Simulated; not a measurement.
Crystal: CuF2.

```
Cu F
1.0
     2.93669    0.00000    0.00000
    -1.46835    2.54325    0.00000
     0.00000    0.00000    4.73749
Cu F
1 2
Cartesian
  0.0000 0.0000 0.0000
  0.0000 1.6955 1.1938
  1.4683 0.8477 3.5436
```

The cell comes from a database or a generator and needn't be the stable form of this composition.

Base run:

* Program: an electronic-structure code
* Functional: PBEsol
* Potentials or basis: built-in PAW
* Cutoff: 420 eV
* Density cutoff: 1680 eV
* k mesh: 7 × 7 × 4
* Occupations: gaussian, width 0.05 eV
* Spin: non-collinear spin, random start, spin-orbit coupling
* Starting moments: [[-0.227, 0.076, -0.011], [-0.0, 0.0, -0.0], [-0.0, -0.0, 0.0]] μB
* Hubbard terms: Cu d U = 4 eV

Its results: band gap on the k mesh 1.70 eV, indirect (least direct gap 1.82 eV); pressure -4.1 GPa; largest force 1.269 eV/Å.

Question: The run is repeated on the same cell with these changes: spin from non-collinear spin, random start, spin-orbit coupling to no spin polarisation; potential files from those of the base run to others of the same set. What comes out?

Answer: Band gap on the k mesh none (metal or under the smearing width); pressure -3.3 GPa; largest force 1.007 eV/Å.

Caveats: the PAW data sets come from PBE, with cores solved anew for the run's functional, which leaves a small shift of forces and pressure; moments are unreliable in this version under spin-orbit coupling with a hybrid or U, so they aren't listed (some runs); the magnetic or orbital state may not be the lowest (some runs); odd divisions of the mesh miss points on the zone boundary, where band edges often lie, so the gap on the mesh can be too wide (some runs); forces of over 1 eV/Å show positions far from the minimum, so gaps and moduli don't describe the material at rest (some runs); an odd number of electrons without spin polarisation forces a metal (some runs); a magnetic or distorted state may lie lower (some runs).

A k mesh can miss the band edges.

Not every run made on this cell is shown here.

Wall-clock times with 3 atoms in the input: PBEsol+U single point, 2.6 s; PBEsol+U single point with spin-orbit coupling, 5.7 min. They ran on 2 threads of Arm Neoverse V1. Launch command: `dft run input.yaml --threads 2 --pin off --max-ram 5632MiB --backend cpu --events-out ev --progress --plain --runs-dir out`. The times give a sense of scale, and aren't a controlled comparison. The hosts were shared, and the program was a development build.
